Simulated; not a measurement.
The calculation used an electronic-structure code, DFT PBE, scalar-relativistic, plane waves, PAW. Several structures of PtWS3 were relaxed, and the powder pattern of one of them was computed from 10° to 70° in 2θ (λ = 1.5406 Å; lines under 1 % are left out).

Cu Kα1 powder pattern (kinematic, no thermal factors).
```
2θ (°)  relative intensity
 27.13                 100
 33.38                   4
 38.74                  38
 47.93                  45
 55.94                  26
 63.25                  20
 66.73                   1
```

Task: Which structure gives it?
A.

```
Pt W S
1.0
     4.64524    0.00000    0.00000
     0.00000    4.64524    0.00000
     0.00000    0.00000    4.64524
Pt W S
1 1 3
Direct
  0.00000 0.00000 0.00000
  0.50000 0.50000 0.50000
  0.00000 0.50000 0.50000
  0.50000 0.00000 0.50000
  0.50000 0.50000 0.00000
```

B.

```
Pt W S
1.0
     3.04081    1.75561    3.06072
    -3.04081    1.75561    3.06072
     0.00000   -3.51123    3.06072
Pt W S
1 1 3
Direct
  0.00000 0.00000 0.00000
  0.50000 0.50000 0.50000
  0.00000 0.50000 0.50000
  0.50000 0.00000 0.50000
  0.50000 0.50000 0.00000
```

C.

```
Pt W S
1.0
     2.34265   -4.15110    0.00000
     2.34265    4.15110    0.00000
     0.00000    0.00000    4.85541
Pt W S
1 1 3
Cartesian
  2.3426 0.0000 2.4277
  0.0000 0.0000 0.0000
  0.0000 0.0000 2.4277
  1.1713 2.0755 0.0000
  1.1713 -2.0755 0.0000
```

Result: A. Its strongest line, at 2θ = 27.13°, has d = λ/(2 sin θ) = 3.285 Å and is the (1 1 0) reflection of the conventional Pm-3m cell with a = 4.645 Å. The others have their strongest lines at 25.7° (B); 28.6° (C).

The cells needn't be stable.
